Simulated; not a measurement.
The system is CrTe2.

```
Cr Te
1.0
     1.93879    3.35808    0.00000
    -5.81636    3.35808    0.00000
     0.00000    0.00000    6.25533
Cr Te
2 4
Direct
  0.00000 0.00000 0.00000
  0.50000 0.50000 0.00000
  0.50000 0.16667 0.25200
  0.00000 0.66667 0.25200
  0.50000 0.83333 0.74800
  0.00000 0.33333 0.74800
```

The cell was built by a generator and isn't the measured one.

The cell isn't the ideal one: another cell of the same crystal, with 6 atoms.

Base run:

| Property | Result |
| --- | --- |
| Program | unnamed code |
| Functional | r2SCAN |
| Potentials or basis | built-in PAW |
| Cutoff | 500 eV |
| Density cutoff | 2000 eV |
| k mesh | 5 × 3 × 3 |
| Occupations | gaussian, width 0.05 eV |
| Spin | collinear spin, antiferromagnetic start |
| Starting moments | [3.0, -3.0, 0.0, 0.0, 0.0, 0.0] μB |
| Hubbard terms | Cr d U = 6 eV |

Its results: band gap on the k mesh none (metal or under the smearing width); pressure 4.9 GPa; net moment 0.00 μB per cell; site moments Cr +3.83, -3.83; Te -0.13, +0.13 μB; largest force 0.768 eV/Å.

Task: The run is repeated on the same cell with these changes: functional from r2SCAN to LDA; cutoff from 500 eV to 420 eV; density cutoff from 2000 eV to 1680 eV; hubbard terms from Cr d U = 6 eV to Cr d U = 8 eV. What comes out?

Result: Band gap on the k mesh none (metal or under the smearing width); pressure 1.8 GPa; net moment 0.00 μB per cell; site moments Cr +3.90, -3.90; Te -0.08, +0.08 μB; largest force 0.844 eV/Å.

Several settings changed at once, so the effect can't be laid on one alone.

Caveats: the magnetic or orbital state may not be the lowest; the PAW data sets come from PBE, with cores solved anew for the run's functional, which leaves a small shift of forces and pressure; the U is typed as a test and isn't derived for this compound.

Not every run made on this cell is shown here.

Wall time of the runs with 6 atoms in the input: LDA+U single point, 14 s; r2SCAN+U single point, 26 s. They ran on 2 threads of Arm Neoverse V2. Launch command: `dft run input.yaml --threads 2 --pin off --max-ram 5632MiB --backend cpu --events-out ev --progress --plain --runs-dir out`. This isn't a like-for-like benchmark. The hosts were shared, so the times are rough. The program was a development build.
